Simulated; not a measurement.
Level of theory: DFT PBE, scalar-relativistic, plane waves, PAW. All cells share a 420 eV cutoff and Γ-centred k meshes spaced at most about 0.3 Å⁻¹ (about 0.25 or finer for metals, 2π included). No spin polarisation.

All energies are static (0 K, no zero-point motion).

Compare these two cells of Ta4Br, each relaxed at this level.

A.

```cif
data_structure
_symmetry_space_group_name_H-M 'I4/mmm'
_symmetry_Int_Tables_number 139
_cell_length_a 5.0176
_cell_length_b 5.0176
_cell_length_c 7.7787
_cell_angle_alpha 90.000
_cell_angle_beta 90.000
_cell_angle_gamma 90.000
_cell_volume 195.84
loop_
_atom_site_label
_atom_site_type_symbol
_atom_site_symmetry_multiplicity
_atom_site_Wyckoff_symbol
_atom_site_fract_x
_atom_site_fract_y
_atom_site_fract_z
_atom_site_occupancy
Ta1 Ta 4 e 0.50000 0.50000 0.18422 1
Ta2 Ta 4 c 0.00000 0.50000 0.00000 1
Br1 Br 2 a 0.00000 0.00000 0.00000 1
```

B.

```cif
data_structure
_symmetry_space_group_name_H-M 'Immm'
_symmetry_Int_Tables_number 71
_cell_length_a 4.8227
_cell_length_b 5.4257
_cell_length_c 8.4021
_cell_angle_alpha 90.000
_cell_angle_beta 90.000
_cell_angle_gamma 90.000
_cell_volume 219.86
loop_
_atom_site_label
_atom_site_type_symbol
_atom_site_symmetry_multiplicity
_atom_site_Wyckoff_symbol
_atom_site_fract_x
_atom_site_fract_y
_atom_site_fract_z
_atom_site_occupancy
Ta1 Ta 8 l 0.50000 0.74774 0.83579 1
Br1 Br 2 a 0.00000 0.00000 0.00000 1
```

Question: Which would you expect to be lower, and how large is the difference?

Answer: A is lower, by 0.39 eV/atom. A has space group I4/mmm (No. 139), 19.6 Å³/atom and no gap on its mesh; B has space group Immm (No. 71), 22.0 Å³/atom and no gap. Counting Ta atoms around Br (those within 1.25 times the shortest such distance or 1.15 times the sum of covalent radii), A has Br 6 and B has Br 12. The denser one is the lower, and pressure would at first widen the difference. Even the lower one lies +0.85 eV/atom against the reference forms of the elements (uncorrected), so neither is stable at this level. Both come from invented guesses. The lowest form computed isn't among them: it has space group I4/m (No. 87), 18.5 Å³/atom and lies 0.30 eV/atom below the best shown.

These runs have no spin–orbit coupling, which can matter for Ta. A magnetic state wasn't ruled out in cells without spin, among them I4/mmm, Immm. Cells relaxed within their symmetry can be saddle points. Some structure types and database cells were kept out of the candidates from the start, so a known form may be missing.
